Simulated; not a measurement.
**PbSe: a single-point run**

Wanted: a converged single-point run for PbSe, and a check of what comes out. The structure is shown as the input types it. The cell is built on a prototype (wurtzite) and needn't be the phase found in nature.

Computed with an electronic-structure code (density functional or hybrid calculation with the settings of its input, plane waves (as first typed), unless a step's input says otherwise).

3 further runs of the same task are left out: 1 for a known fault of the program, 2 that didn't finish.

## 1. The system as given

It takes space group P6_3mc (No. 186, hexagonal). The conventional cell has a = 5.174 Å, b = 5.174 Å, c = 6.215 Å, α = 90.00°, β = 90.00°, γ = 120.00°. Pb (site symmetry 3m) has 5 Se at 2.99 to 3.14 Å as nearest neighbours. Se (site symmetry 3m) is surrounded by 5 Pb at 2.99 to 3.14 Å.

As a file:

```cif
data_structure
_symmetry_space_group_name_H-M 'P 1'
_symmetry_Int_Tables_number 1
_cell_length_a 5.1741
_cell_length_b 5.1741
_cell_length_c 6.2148
_cell_angle_alpha 90.000
_cell_angle_beta 90.000
_cell_angle_gamma 120.000
_cell_volume 144.09
loop_
_atom_site_label
_atom_site_type_symbol
_atom_site_fract_x
_atom_site_fract_y
_atom_site_fract_z
_atom_site_occupancy
Pb1 Pb 0.33333 0.66667 0.93510 1
Pb2 Pb 0.66667 0.33333 0.43510 1
Se1 Se 0.33333 0.66667 0.43990 1
Se2 Se 0.66667 0.33333 0.93990 1
```

## 2. The calculation

Input file input.yaml:

```yaml
crystal:
  lattice:
    - [5.1741442509, 0.0, 0.0]
    - [-2.5870721255, 4.4809403642, 0.0]
    - [0.0, 0.0, 6.2147758759]
  atoms:
    - { symbol: Pb, position: [0.3333333333, 0.6666666667, -0.0648972253] }
    - { symbol: Pb, position: [0.6666666667, 0.3333333333, 0.4351027747] }
    - { symbol: Se, position: [0.3333333333, 0.6666666667, 0.4398972253] }
    - { symbol: Se, position: [0.6666666667, 0.3333333333, 0.9398972253] }
kpoints:
  mp_grid: { grid: [6, 6, 4] }
hamiltonian:
  xc: pbesol
scf:
  occupations: { method: fixed }
  n_extra_bands: 5
  convergence: { dr2_threshold: 0.01 }
  max_iter: 58
output:
  forces: true
  stress: true
  eigenvalues: true
```

Command:

```
dft run input.yaml --threads 4 --pin off --max-ram 3686MiB --backend cpu --events-out ev --progress --plain --runs-dir out
```

**Question.** How will this run end, and is anything wrong with its input?

This run ends as converged, with warnings (force scf threshold loose, stress scf threshold loose). Its log warns: «scf.convergence.dr2_threshold = 1e-2 eV is looser than this run's default, which is 1e-7 eV or tighter. The error in the forces grows as the threshold's square root ...»

The threshold asked is loose, but the program put off the close and ended at dr2 = 3.1e-7, so little accuracy was lost here.

To check: delete scf.convergence.dr2_threshold (the default then holds).

Cost: of two timed runs behind this (inputs of 4 atoms), the shorter took 2.2 s of wall time and the longer 2.9 s, on 4 threads (processor not recorded). Of these: PBEsol single point, 2.9 s. The program was a development build.
